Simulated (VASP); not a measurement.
## Te under strain

How do the gap and the pressure of Te answer to a change of volume or shape? All runs use PBEsol. Left out of this account: 1 further run (fields: a reference on another mesh). The start is a cell from a database of measured crystal structures.

Main program and level: VASP 6.6.1; PBEsol; plane waves and PAW (Te).

## (1) Set-up

The structure is trigonal, space group P3_121 (No. 152). The conventional cell has a = 4.457 Å, b = 4.457 Å, c = 5.929 Å, α = 90.00°, β = 90.00°, γ = 120.00°. Te has 2 Te at 2.84 Å nearest.

## (2) Bands, cell as listed

The mesh alone shows little of the dispersion and can miss band extrema, so KPOINTS_OPT adds a path through the symmetry points after the self-consistent cycle. PBEsol restores the gradient expansion of exchange and is tuned for the cells of solids.

Contents of INCAR:

```
SYSTEM = Te
PREC = Accurate
ENCUT = 400
EDIFF = 1E-06
NELM = 100
ISMEAR = -1
SIGMA = 0.05
LREAL = .FALSE.
ALGO = Normal
GGA = PS
NBANDS = 22
LORBIT = 11
LWAVE = .FALSE.
LCHARG = .FALSE.
KPAR = 4
```

Contents of POSCAR:

```
Te
1.0
    4.4572000000      0.0000000000      0.0000000000
   -2.2286000000      3.8600484297      0.0000000000
    0.0000000000      0.0000000000      5.9290000000
Te
3
Direct
    0.2633000000      0.0000000000      0.3333333333
    0.0000000000      0.2633000000      0.6666666667
    0.7367000000      0.7367000000      0.0000000000
```

Contents of KPOINTS:

```
Automatic mesh
0
Gamma
6 6 4
0 0 0
```

Contents of KPOINTS_OPT:

```
Line mode
16
Line-mode
Reciprocal
  0.00000000   0.00000000   0.00000000 GAMMA
  0.50000000   0.00000000   0.00000000 M

  0.50000000   0.00000000   0.00000000 M
  0.33333333   0.33333333   0.00000000 K

  0.33333333   0.33333333   0.00000000 K
  0.00000000   0.00000000   0.00000000 GAMMA

  0.00000000   0.00000000   0.00000000 GAMMA
  0.00000000   0.00000000   0.50000000 A

  0.00000000   0.00000000   0.50000000 A
  0.50000000   0.00000000   0.50000000 L

  0.50000000   0.00000000   0.50000000 L
  0.33333333   0.33333333   0.50000000 H

  0.33333333   0.33333333   0.50000000 H
  0.00000000   0.00000000   0.50000000 A

  0.50000000   0.00000000   0.50000000 L
  0.50000000   0.00000000   0.00000000 M

  0.33333333   0.33333333   0.00000000 K
  0.33333333   0.33333333   0.50000000 H
```

The projector-augmented-wave data sets are Te (PBE family, release 64).

On the command line:

```sh
$ mpirun -np 4 vasp_std
```

Log:

```text
[banner, memory and clock lines left out]
running    4 mpi-ranks, on    1 nodes
 distrk:  each k-point on    1 cores,    4 groups
 distr:  one band on    1 cores,    1 groups

 POSCAR found type information on POSCAR Te
 POSCAR found :  1 types and       3 ions
|                                                                             |
|               ----> ADVICE to this user running VASP <----                  |
|                                                                             |
|     You enforced a specific xc type in the INCAR file but a different       |
|     [... a line on the potential file left out ...]
|     I HOPE YOU KNOW WHAT YOU ARE DOING!                                     |
|                                                                             |

 LDA part: xc-table for (Slater+PW92), standard interpolation
 POSCAR, INCAR and KPOINTS ok, starting setup
 FFT: planning ... GRIDC
 FFT: planning ... GRID_SOFT
 FFT: planning ... GRID
 WAVECAR not read
 entering main loop
       N       E                     dE             d eps       ncg     rms          rms(c)
DAV:   1     0.572048041059E+02    0.57205E+02   -0.52411E+03  1056   0.525E+02
DAV:   2    -0.665321046845E+01   -0.63858E+02   -0.60722E+02  1358   0.103E+02
DAV:   3    -0.104941642243E+02   -0.38410E+01   -0.38064E+01  1330   0.255E+01
DAV:   4    -0.105644053676E+02   -0.70241E-01   -0.70231E-01  1310   0.401E+00
DAV:   5    -0.105655335018E+02   -0.11281E-02   -0.11281E-02  1332   0.455E-01    0.127E+01
DAV:   6    -0.105326779606E+02    0.32856E-01   -0.14835E-02  1218   0.578E-01    0.804E+00
DAV:   7    -0.105220702966E+02    0.10608E-01   -0.36237E-02  1284   0.836E-01    0.317E-01
DAV:   8    -0.105210941021E+02    0.97619E-03   -0.62701E-03  1206   0.352E-01    0.135E-01
DAV:   9    -0.105211139592E+02   -0.19857E-04   -0.20249E-04  1302   0.683E-02    0.950E-02
DAV:  10    -0.105211212865E+02   -0.73273E-05   -0.16374E-05  1246   0.210E-02    0.248E-02
DAV:  11    -0.105211183680E+02    0.29185E-05   -0.53648E-06  1286   0.112E-02    0.486E-03
DAV:  12    -0.105211184371E+02   -0.69041E-07   -0.49675E-07   756   0.337E-03
   1 F= -.10521118E+02 E0= -.10520026E+02  d E =-.218402E-02
 Start KPOINTS_OPT (optional k-point list driver)
k-point batch [1-24\144]
       N       E                     dE             ncg
DAV:   1     0.171349789581E+04   -0.55461E+04     1056
DAV:   2     0.167715851555E+03   -0.15458E+04     1380
DAV:   3     0.731179213930E+02   -0.94598E+02     1300
DAV:   4     0.714135469993E+02   -0.17044E+01     1408
DAV:   5     0.713885102719E+02   -0.25037E-01     1362
DAV:   6     0.713875736980E+02   -0.93657E-03     1484
DAV:   7     0.713875663498E+02   -0.73482E-05     1252
DAV:   8     0.713875660422E+02   -0.30758E-06      926
[...]
k-point batch [121-144\144]
       N       E                     dE             ncg
DAV:   1     0.157208787509E+04   -0.93066E+04     1056
DAV:   2     0.596017985153E+02   -0.15125E+04     1404
DAV:   3    -0.244968063638E+02   -0.84099E+02     1334
DAV:   4    -0.260745708634E+02   -0.15778E+01     1394
DAV:   5    -0.261019344319E+02   -0.27364E-01     1394
DAV:   6    -0.261031680090E+02   -0.12336E-02     1456
DAV:   7    -0.261031855058E+02   -0.17497E-04     1308
DAV:   8    -0.261031863488E+02   -0.84304E-06      990
```

Run time: 30 s. Hardware: 4 MPI ranks of Intel Xeon Platinum 8259CL at 2.50GHz (Skylake/Cascade Lake), shared host; peak memory 0.84 GiB.

Lines that name or quote the potential files are left out of all logs, and their timing lines are given in words.

Parts of OUTCAR (step 2):

```text
ion  position               nearest neighbor table
   1  0.263  0.000  0.333-   3 2.84   2 2.84   3 3.49   3 3.49   2 3.49   2 3.49
   2  0.000  0.263  0.667-   3 2.84   1 2.84   3 3.49   3 3.49   1 3.49   1 3.49
   3  0.737  0.737  0.000-   2 2.84   1 2.84   1 3.49   2 3.49   2 3.49   1 3.49

  LATTYP: Found a hexagonal cell.
 ALAT       =     4.4572000000
 C/A-ratio  =     1.3302073050

 Subroutine GETGRP returns: Found  6 space group operations
 (whereof  2 operations were pure point group operations)

The static configuration has the point symmetry C_2 .
 The point group associated with its full space group is D_3 .

 Found     24 irreducible k-points:

   k-points           NKPTS =     24   k-points in BZ     NKDIM =     24   number of bands    NBANDS=     22

   dimension x,y,z NGX =    30 NGY =   30 NGZ =   40
   dimension x,y,z NGXF=    60 NGYF=   60 NGZF=   80

   ENCUT  =  400.0 eV  29.40 Ry    5.42 a.u.   7.27  7.27  9.67*2*pi/ulx,y,z

   NELECT =      18.0000    total number of electrons

 k-points in reciprocal lattice and weights: Automatic mesh
   0.00000000  0.00000000  0.00000000       0.007
   0.16666667  0.00000000  0.00000000       0.042
   0.33333333  0.00000000  0.00000000       0.042
   0.50000000  0.00000000  0.00000000       0.021
   0.16666667  0.16666667  0.00000000       0.042
   0.33333333  0.16666667  0.00000000       0.083
   0.33333333  0.33333333  0.00000000       0.014
   0.00000000  0.00000000  0.25000000       0.014
   0.16666667  0.00000000  0.25000000       0.042
[...]
0.33333333  0.16666667  0.50000000       0.083
   0.33333333  0.33333333  0.50000000       0.014

 average (electrostatic) potential at core
       1 -88.9063       2 -88.9063       3 -88.9063

 E-fermi :   5.8639

 k-point     1 :       0.0000    0.0000    0.0000
  band No.  band energies     occupation
    ...
      5       2.9808      2.00000
      6       2.9808      2.00000
      7       4.1248      2.00000
      8       4.1248      2.00000
      9       5.0481      2.00000
     10       6.7991      0.00000
     11       6.7991      0.00000
     12       7.4283      0.00000
     13      10.6418      0.00000
     14      10.6418      0.00000
    ...

 k-point     2 :       0.1667    0.0000    0.0000
  band No.  band energies     occupation
    ...
      5       2.2843      2.00000
      6       2.6753      2.00000
      7       4.5087      2.00000
      8       4.8700      2.00000
      9       5.0114      2.00000
     10       6.6236      0.00000
     11       6.7319      0.00000
     12       7.3255      0.00000
     13      10.0997      0.00000
     14      10.6513      0.00000
    ...

 k-point     3 :       0.3333    0.0000    0.0000
  band No.  band energies     occupation
    ...
      5       1.5634      2.00000
      6       2.2084      2.00000
      7       3.4044      2.00000
      8       4.7431      2.00000
      9       4.9624      2.00000
     10       6.6857      0.00000
     11       6.8559      0.00000
     12       8.5972      0.00000
     13       9.0976      0.00000
     14      11.6068      0.00000
    ...

  Total       -0.2994377     -0.2994377      0.0147880      0.0000000     -0.0000000     -0.0000000
  in kB       -4.7030624     -4.7030624      0.2322655      0.0000000     -0.0000000     -0.0000000
  external PRESSURE =      -3.0579531 kB  Pullay stress =       0.0000000 kB

  energy-cutoff  :      400.00
  volume of cell :      102.01
      direct lattice vectors                 reciprocal lattice vectors
     4.457200000  0.000000000  0.000000000     0.224356098  0.129532054  0.000000000
    -2.228600000  3.860048430  0.000000000     0.000000000  0.259064107  0.000000000
     0.000000000  0.000000000  5.929000000     0.000000000  0.000000000  0.168662506

 POSITION                                       TOTAL-FORCE (eV/Angst)
 -----------------------------------------------------------------------------------
      1.17358      0.00000      1.97633         0.278490      0.000000      0.000000
     -0.58679      1.01635      3.95267        -0.139245      0.241180     -0.000000
      1.64181      2.84370      0.00000        -0.139245     -0.241180      0.000000
 -----------------------------------------------------------------------------------
    total drift:                               -0.000000     -0.000001     -0.000000

  FREE ENERGIE OF THE ION-ELECTRON SYSTEM (eV)
  ---------------------------------------------------
  free  energy   TOTEN  =       -10.5211184371 eV

  energy  without entropy=      -10.5189344184  energy(sigma->0) =      -10.52002643

 total charge
# of ion       s       p       d       tot
------------------------------------------
    1        1.433   1.815   0.044   3.293
    2        1.433   1.815   0.044   3.293
    3        1.433   1.815   0.044   3.293
--------------------------------------------------
tot          4.300   5.446   0.132   9.878

[... 3 further parts left out ...]
```

Spin-orbit coupling is off here; with elements this heavy it splits and shifts levels by tenths of an eV or more. The PAW data sets were made with PBE, which is usual practice but a small mismatch for other functionals.

This step gave:

```
SCF cycles                        : 12
electrons                         : 18
bands                             : 22
irreducible k-points              : 24
symmetry operations               : 6
free energy (TOTEN)               : -10.52 eV
energy at zero smearing           : -10.52 eV
Fermi energy                      : 5.864 eV
pressure                          : -0.3058 GPa
metallic                          : no
least gap on mesh and path        : 0.07790 eV
least direct gap on mesh and path : 0.1141 eV
valence top at k                  : 0.3333, 0.3333, 0.4667
conduction bottom at k            : 0.3333, 0.3333, 0.5
least direct gap at k             : 0.3333, 0.3333, 0.5
```

Electronic bands along the path, in eV, zero at the valence-band top; v1 is the highest filled band, c1 the lowest empty one:

```tsv
point	v4	v3	v2	v1	c1	c2	c3	c4
Γ	-2.84	-1.69	-1.69	-0.77	0.98	0.98	1.61	4.82
0.47 of the way	-3.36	-1.48	-1.07	-0.85	0.86	1.06	1.80	3.83
M	-3.58	-3.53	-1.16	-0.88	0.86	0.97	2.90	3.73
0.47 of the way	-3.45	-3.41	-1.90	-1.81	1.64	2.02	3.55	3.60
K	-3.12	-3.12	-2.93	-2.67	2.84	2.84	3.19	4.71
0.47 of the way	-3.10	-1.96	-1.54	-1.54	1.61	1.69	2.03	4.11
Γ	-2.84	-1.69	-1.69	-0.77	0.98	0.98	1.61	4.82
0.47 of the way	-2.54	-1.55	-1.53	-0.83	0.69	0.73	1.14	4.34
A	-2.70	-1.37	-1.09	-1.09	0.49	0.52	0.52	3.91
0.53 of the way	-3.24	-2.10	-1.92	-1.32	1.28	1.92	2.16	4.38
L	-3.71	-2.45	-2.10	-0.26	0.71	1.89	2.52	4.44
0.47 of the way	-4.38	-1.54	-1.45	-0.16	0.68	1.60	2.11	4.71
H	-5.04	-1.08	-0.04	-0.04	0.08	1.40	1.40	5.73
0.53 of the way	-3.66	-2.01	-1.75	-0.85	0.75	2.05	2.23	4.50
A	-2.70	-1.37	-1.09	-1.09	0.49	0.52	0.52	3.91
jump to L	-3.71	-2.45	-2.10	-0.26	0.71	1.89	2.52	4.44
0.47 of the way	-3.60	-2.04	-1.85	-1.46	1.18	1.95	2.52	3.77
M	-3.58	-3.53	-1.16	-0.88	0.86	0.97	2.90	3.73
jump to K	-3.12	-3.12	-2.93	-2.67	2.84	2.84	3.19	4.71
0.53 of the way	-4.27	-2.51	-1.45	-0.98	1.60	2.29	2.40	5.24
H	-5.04	-1.08	-0.04	-0.04	0.08	1.40	1.40	5.73
```

Force by atom:

```tsv
atom	x (eV/Å)	y (eV/Å)	z (eV/Å)	size
Te1	0.278	0.000	0.000	0.278
Te2	-0.139	0.241	0.000	0.278
Te3	-0.139	-0.241	0.000	0.278
```

The gap is 0.08 eV, indirect. So small a gap away from the labelled points may be a crossing that the sampling misses.

## (3) Bands, volume times 1.04

The cell is expanded evenly, with fractional positions held.

INCAR is that of step 2.

Contents of POSCAR:

```
Te
1.0
    4.5158540947      0.0000000000      0.0000000000
   -2.2579270474      3.9108443658      0.0000000000
    0.0000000000      0.0000000000      6.0070221052
Te
3
Direct
    0.2633000000      0.0000000000      0.3333333333
    0.0000000000      0.2633000000      0.6666666667
    0.7367000000      0.7367000000      0.0000000000
```

KPOINTS is that of step 2.

KPOINTS_OPT is that of step 2.

On the command line:

```sh
$ mpirun -np 4 vasp_std
```

Log:

```text
[banner, memory and clock lines left out]
running    4 mpi-ranks, on    1 nodes
 distrk:  each k-point on    1 cores,    4 groups
 distr:  one band on    1 cores,    1 groups

 POSCAR found type information on POSCAR Te
 POSCAR found :  1 types and       3 ions
 [... a notice as in an earlier step ...]

 LDA part: xc-table for (Slater+PW92), standard interpolation
 POSCAR, INCAR and KPOINTS ok, starting setup
 FFT: planning ... GRIDC
 FFT: planning ... GRID_SOFT
 FFT: planning ... GRID
 WAVECAR not read
 entering main loop
       N       E                     dE             d eps       ncg     rms          rms(c)
DAV:   1     0.593573228785E+02    0.59357E+02   -0.52629E+03  1056   0.525E+02
DAV:   2    -0.633864941297E+01   -0.65696E+02   -0.62091E+02  1410   0.102E+02
DAV:   3    -0.104576769117E+02   -0.41190E+01   -0.40784E+01  1296   0.261E+01
DAV:   4    -0.105353194183E+02   -0.77643E-01   -0.77630E-01  1374   0.416E+00
DAV:   5    -0.105363127007E+02   -0.99328E-03   -0.99327E-03  1344   0.418E-01    0.118E+01
DAV:   6    -0.105022337074E+02    0.34079E-01   -0.15581E-02  1254   0.585E-01    0.746E+00
DAV:   7    -0.104913433182E+02    0.10890E-01   -0.39386E-02  1284   0.859E-01    0.324E-01
DAV:   8    -0.104902733420E+02    0.10700E-02   -0.64578E-03  1212   0.358E-01    0.135E-01
DAV:   9    -0.104902974370E+02   -0.24095E-04   -0.22573E-04  1304   0.734E-02    0.770E-02
DAV:  10    -0.104903011948E+02   -0.37578E-05   -0.18333E-05  1348   0.198E-02    0.141E-02
DAV:  11    -0.104903001486E+02    0.10462E-05   -0.20513E-06  1278   0.687E-03    0.255E-03
DAV:  12    -0.104903001962E+02   -0.47585E-07   -0.28885E-07   744   0.252E-03
   1 F= -.10490300E+02 E0= -.10489221E+02  d E =-.215901E-02
 Start KPOINTS_OPT (optional k-point list driver)
k-point batch [1-24\144]
       N       E                     dE             ncg
DAV:   1     0.156658397090E+04   -0.48615E+04     1056
DAV:   2     0.184059344028E+02   -0.15482E+04     1392
DAV:   3    -0.768531171075E+02   -0.95259E+02     1300
DAV:   4    -0.786498475681E+02   -0.17967E+01     1398
DAV:   5    -0.786740046440E+02   -0.24157E-01     1376
DAV:   6    -0.786750369168E+02   -0.10323E-02     1480
DAV:   7    -0.786750396769E+02   -0.27602E-05     1260
DAV:   8    -0.786750397350E+02   -0.58047E-07      912
[...]
k-point batch [121-144\144]
       N       E                     dE             ncg
DAV:   1     0.143589182914E+04   -0.99621E+04     1056
DAV:   2    -0.839090755486E+02   -0.15198E+04     1408
DAV:   3    -0.169064263100E+03   -0.85155E+02     1302
DAV:   4    -0.170725368303E+03   -0.16611E+01     1444
DAV:   5    -0.170741805514E+03   -0.16437E-01     1406
DAV:   6    -0.170742495423E+03   -0.68991E-03     1484
DAV:   7    -0.170742502740E+03   -0.73175E-05     1254
DAV:   8    -0.170742503095E+03   -0.35463E-06      948
```

It took 30 s on 4 MPI ranks; peak memory 0.84 GiB; 1.9 min of CPU time.

From OUTCAR (step 3):

```text
  LATTYP: Found a hexagonal cell.
 ALAT       =     4.5158540947
 C/A-ratio  =     1.3302073050

 Found     24 irreducible k-points:

   ENCUT  =  400.0 eV  29.40 Ry    5.42 a.u.   7.36  7.36  9.80*2*pi/ulx,y,z

   NELECT =      18.0000    total number of electrons

 E-fermi :   5.3576

 k-point     1 :       0.0000    0.0000    0.0000
  band No.  band energies     occupation
    ...
      5       2.5566      2.00000
      6       2.5566      2.00000
      7       3.7375      2.00000
      8       3.7375      2.00000
      9       4.6206      2.00000
     10       6.2748      0.00000
     11       6.2748      0.00000
     12       6.9074      0.00000
     13      10.2356      0.00000
     14      10.2356      0.00000
    ...

 k-point     2 :       0.1667    0.0000    0.0000
  band No.  band energies     occupation
    ...
      5       1.9218      2.00000
      6       2.3259      2.00000
      7       4.0720      2.00000
      8       4.4296      2.00000
      9       4.5833      2.00000
     10       6.1019      0.00000
     11       6.2108      0.00000
     12       6.8103      0.00000
     13       9.7181      0.00000
     14      10.2420      0.00000
    ...

  Total       -1.2815793     -1.2815793     -1.5466755      0.0000000      0.0000000     -0.0000000
  in kB      -19.3546977    -19.3546977    -23.3582401      0.0000000      0.0000000     -0.0000000
  external PRESSURE =     -20.6892118 kB  Pullay stress =       0.0000000 kB

  energy-cutoff  :      400.00
  volume of cell :      106.09
      direct lattice vectors                 reciprocal lattice vectors
     4.515854095  0.000000000  0.000000000     0.221442053  0.127849629  0.000000000
    -2.257927047  3.910844366  0.000000000     0.000000000  0.255699257  0.000000000
     0.000000000  0.000000000  6.007022105     0.000000000  0.000000000  0.166471836

 POSITION                                       TOTAL-FORCE (eV/Angst)
 -----------------------------------------------------------------------------------
      1.18902      0.00000      2.00234         0.053412      0.000000     -0.000000
     -0.59451      1.02973      4.00468        -0.026706      0.046256      0.000000
      1.66341      2.88112      0.00000        -0.026706     -0.046256      0.000000
 -----------------------------------------------------------------------------------
    total drift:                               -0.000000     -0.000000      0.000000

  FREE ENERGIE OF THE ION-ELECTRON SYSTEM (eV)
  ---------------------------------------------------
  free  energy   TOTEN  =       -10.4903001962 eV

  energy  without entropy=      -10.4881411849  energy(sigma->0) =      -10.48922069

 total charge
# of ion       s       p       d       tot
------------------------------------------
    1        1.432   1.802   0.039   3.273
    2        1.432   1.802   0.039   3.273
    3        1.432   1.802   0.039   3.273
--------------------------------------------------
tot          4.297   5.405   0.118   9.820

[... 4 parts as in an earlier step ...]

[... 7 further parts left out ...]
```

This step gave:

- free energy (TOTEN): -10.49 eV
- energy at zero smearing: -10.49 eV
- Fermi energy: 5.358 eV
- pressure: -2.069 GPa
- least gap on mesh and path: 0.08310 eV
- least direct gap on mesh and path: 0.1194 eV

The electronic bands at the labelled points (eV, zero at the valence-band top; v1 is the highest filled band, c1 the lowest empty one):

```tsv
point	v4	v3	v2	v1	c1	c2	c3	c4
Γ	-2.75	-1.57	-1.57	-0.69	0.96	0.96	1.60	4.92
0.47 of the way	-3.18	-1.38	-1.01	-0.77	0.86	1.04	1.75	3.98
M	-3.38	-3.33	-1.07	-0.82	0.87	0.98	3.07	3.54
0.47 of the way	-3.27	-3.22	-1.79	-1.69	1.63	1.96	3.38	3.72
K	-2.94	-2.94	-2.79	-2.48	2.73	2.73	3.05	4.81
0.47 of the way	-2.96	-1.84	-1.45	-1.41	1.57	1.62	1.98	4.25
Γ	-2.75	-1.57	-1.57	-0.69	0.96	0.96	1.60	4.92
0.47 of the way	-2.44	-1.45	-1.41	-0.74	0.70	0.75	1.14	4.47
A	-2.56	-1.25	-1.01	-1.01	0.53	0.54	0.54	4.07
0.47 of the way	-2.99	-1.90	-1.74	-1.29	1.17	1.68	2.09	4.50
L	-3.54	-2.29	-1.95	-0.24	0.73	1.85	2.46	4.52
0.47 of the way	-4.15	-1.43	-1.36	-0.15	0.69	1.57	2.07	4.82
H	-4.77	-0.99	-0.04	-0.04	0.08	1.39	1.39	5.80
0.47 of the way	-3.65	-1.79	-1.54	-0.70	0.79	2.02	2.17	4.62
A	-2.56	-1.25	-1.01	-1.01	0.53	0.54	0.54	4.07
jump to L	-3.54	-2.29	-1.95	-0.24	0.73	1.85	2.46	4.52
0.47 of the way	-3.41	-1.90	-1.74	-1.35	1.20	1.90	2.43	3.86
M	-3.38	-3.33	-1.07	-0.82	0.87	0.98	3.07	3.54
jump to K	-2.94	-2.94	-2.79	-2.48	2.73	2.73	3.05	4.81
0.47 of the way	-3.89	-2.56	-1.59	-1.12	1.76	2.38	2.44	5.21
H	-4.77	-0.99	-0.04	-0.04	0.08	1.39	1.39	5.80
```

Force by atom:

```tsv
atom	x (eV/Å)	y (eV/Å)	z (eV/Å)	size
Te1	0.0534	0.0000	0.0000	0.0534
Te2	-0.0267	0.0463	0.0000	0.0534
Te3	-0.0267	-0.0463	0.0000	0.0534
```

The gap is 0.08 eV, indirect. So small a gap away from the labelled points may be a crossing that the sampling misses. That is +0.01 eV from the cell as listed. The pressure is -2.07 GPa.

(Part 1 of 4 ends here.)

[Lines on the potential files, build, host, timing and source positions are cut from VASP's logs without a mark.]

[Logs are printed without paths, hosts, clocks, repeated set-up lines and the standing remarks that a program may print on its own settings, such as how far it seeks lower states.]

[Hosts, paths, dates, database ids (printed as entryN), source tags and the programs' standing remarks are cut or masked in the printed files.]

[A measured line is paired with the nearest computed mode of its activity, which favours agreement.]

[In band tables of VASP the shares of atoms and orbitals are scaled to a sum of 1 inside the atoms' spheres.]
